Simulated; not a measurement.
Theory: DFT PBE, scalar-relativistic, plane waves, PAW. Settings: cutoff 420 eV, Γ-centred meshes spaced at most about 0.3 Å⁻¹ (2π included), Gaussian smearing. No spin polarisation in the final relaxations.

Temperature and zero-point effects are left out.

Two relaxed structures of GeBr2:

A. Space group P4/mmm (No. 123), tetragonal, a = 4.118 Å, c = 5.364 Å. Ge is surrounded by 2 Br at 2.68 Å and 4 Br at 2.91 Å; Br on its first site is surrounded by 2 Ge at 2.68 Å; Br on its second site has 4 Ge at 2.91 Å.

B. Space group Fm-3m (No. 225), cubic, a = 7.000 Å. Ge has 8 Br at 3.03 Å; Br has 4 Ge at 3.03 Å and 6 Br at 3.50 Å.

**Question.** Which form is favoured at zero pressure, and by what margin per atom?

**Answer.** A is lower, by 72 meV/atom. A has space group P4/mmm (No. 123), 30.3 Å³/atom and a gap of 0.13 eV on its mesh; B has the fluorite type, space group Fm-3m (No. 225), 28.6 Å³/atom and a gap of 1.79 eV. Counting Br atoms around Ge (those within 1.25 times the shortest such distance or 1.15 times the sum of covalent radii; the shortest distance is added where it is long for a bond), A has Ge 6 and B has Ge 8 from 3.0 Å. The lower one is the more open, so pressure narrows the difference. Both come from invented guesses. The part of the Crystallography Open Database at hand lists GeBr2 in space group No. 14, which no cell shown has.

Kohn–Sham gaps at this level usually fall short of measured ones. Cells relaxed within their symmetry can be saddle points.

Of two of the runs behind this (PBE cell relaxation; inputs of 3 atoms), the shorter needed 8.7 s of wall time and the longer 27 s, on one thread of Arm Neoverse V2. Launch command: `dft run input.yaml --threads 1 --pin off --max-ram 2048MiB --backend cpu --events-out ev --progress --plain --runs-dir out`. The hosts were shared with other jobs. The program was a development build.
